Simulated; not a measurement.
The calculation used DFT PBE, scalar-relativistic, plane waves, PAW. Settings: cutoff 420 eV, Γ-centred meshes spaced at most about 0.3 Å⁻¹, and about 0.25 Å⁻¹ or finer for metals (2π included), Gaussian smearing. No spin polarisation.

These are static total energies at zero pressure.

Two relaxed structures of Nb2WS2:

A.

```xyz
5
Lattice="-1.6646 1.6646 8.5006 1.6646 -1.6646 8.5006 1.6646 1.6646 -8.5006" Properties=species:S:1:pos:R:3 pbc="T T T"
Nb    0.0000    0.0000    6.9529
Nb    0.0000    0.0000   10.0483
W     0.0000    0.0000    0.0000
S     0.0000    0.0000    2.5924
S     0.0000    0.0000   14.4089
```

B.

```xyz
5
Lattice="3.2198 0.0000 0.0000 -1.6099 2.7885 0.0000 0.0000 0.0000 10.8985" Properties=species:S:1:pos:R:3 pbc="T T T"
Nb    0.0000    1.8590    2.0959
Nb    1.6099    0.9295    8.8026
W     0.0000    0.0000    0.0000
S     1.6099    0.9295    3.7004
S     0.0000    1.8590    7.1981
```

Problem. Which form is favoured at zero pressure, and by what margin per atom?

Solution. A is lower, by 154 meV/atom. A has space group I4/mmm (No. 139), 18.8 Å³/atom and no gap on its mesh; B has space group P-3m1 (No. 164), 19.6 Å³/atom and no gap. Counting S atoms around Nb and W (those within 1.25 times the shortest such distance or 1.15 times the sum of covalent radii, 1.27 where that leaves under three; the shortest distance is added where it exceeds 1.18 times the sum of covalent radii), A has Nb 4, W 2 and B has Nb 3, W 6 from 4.1 Å. In A, Nb has 4 S at 2.58 Å, 4 W at 2.82 Å, 1 Nb at 3.10 Å and 4 Nb at 3.33 Å; W is surrounded by 2 S at 2.59 Å, 8 Nb at 2.82 Å and 4 W at 3.33 Å; S is surrounded by 4 Nb at 2.58 Å and 1 W at 2.59 Å. In B, Nb is surrounded by 3 S at 2.46 Å, 3 W at 2.80 Å and 6 Nb at 3.22 Å; W has 6 Nb at 2.80 Å and 6 W at 3.22 Å; around S lie 3 Nb at 2.46 Å. Both come from invented guesses.

These runs have no spin–orbit coupling, which can matter for W. Cells relaxed within their symmetry can be saddle points.
